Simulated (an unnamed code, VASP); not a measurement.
# Te: VASP beside the unnamed code

File INCAR:

```
PREC = Accurate ; ENCUT = 600
EDIFF = 1E-6 ; ISMEAR = -1
SIGMA = 0.05 ; LREAL = F
LASPH = T ; NELM = 60
ALGO = Normal ; ISIF = 3
LWAVE = F ; LCHARG = F
GGA = PE ; IBRION = 2
NSW = 100 ; EDIFFG = -0.005
```

The input KPOINTS:

```
Automatic mesh
0
Gamma
  14 14 14
```

The input POSCAR:

```
Te
1.0
   -1.6523563798      1.6523563798      1.6523563798
    1.6523563798     -1.6523563798      1.6523563798
    1.6523563798      1.6523563798     -1.6523563798
Te
1
Direct
    0.0000000000      0.0000000000      0.0000000000
```

Input for the unnamed code:

```yaml
crystal:
  lattice:
    - [-1.6523563798, 1.6523563798, 1.6523563798]
    - [1.6523563798, -1.6523563798, 1.6523563798]
    - [1.6523563798, 1.6523563798, -1.6523563798]
  atoms:
    - { symbol: Te, position: [0.0, 0.0, 0.0] }
kpoints:
  mp_grid: { grid: [14, 14, 14] }
scf:
  occupations: { method: fermi_dirac, width: 0.05 }
hamiltonian:
  xc: pbe
  pseudopotentials: { kind: paw }
output:
  forces: true
  stress: true
relax:
  f_tol: 0.005
  max_steps: 80
  cell: {}
```

Alike in both runs: task relaxation of cell and atoms; functional PBE; k mesh 14 × 14 × 14; occupations fermi-dirac, width 0.05 eV; no spin polarisation.

|  | VASP | unnamed code |
| --- | --- | --- |
| version | VASP 6.6.1 | unnamed code |
| potentials or method | VASP PAW PBE potentials, release 64 (Te) | PAW with the unnamed code's default frozen-core files, scalar-relativistic |
| plane-wave cutoff (eV) | 600 | 420 |
| valence electrons in the cell | 6 | 16 |

The unnamed code gave:

| Item | Value |
| --- | --- |
| relaxed volume (Å³/atom) | 28.59 |
| relaxed cell length with the largest relative difference (Å) | 3.336 |
| energy change over the relaxation (meV/atom) | -1565 |

What did VASP give for the same quantities?

Relaxed volume (Å³/atom): 28.56; relaxed cell length with the largest relative difference (Å): 3.335; energy change over the relaxation (meV/atom): -1561.

The two sets of potentials don't hold the same shells in valence.

Caveats: the volume moved by over 15 % (VASP). Spin-orbit coupling is left out, which matters for the levels of Te.
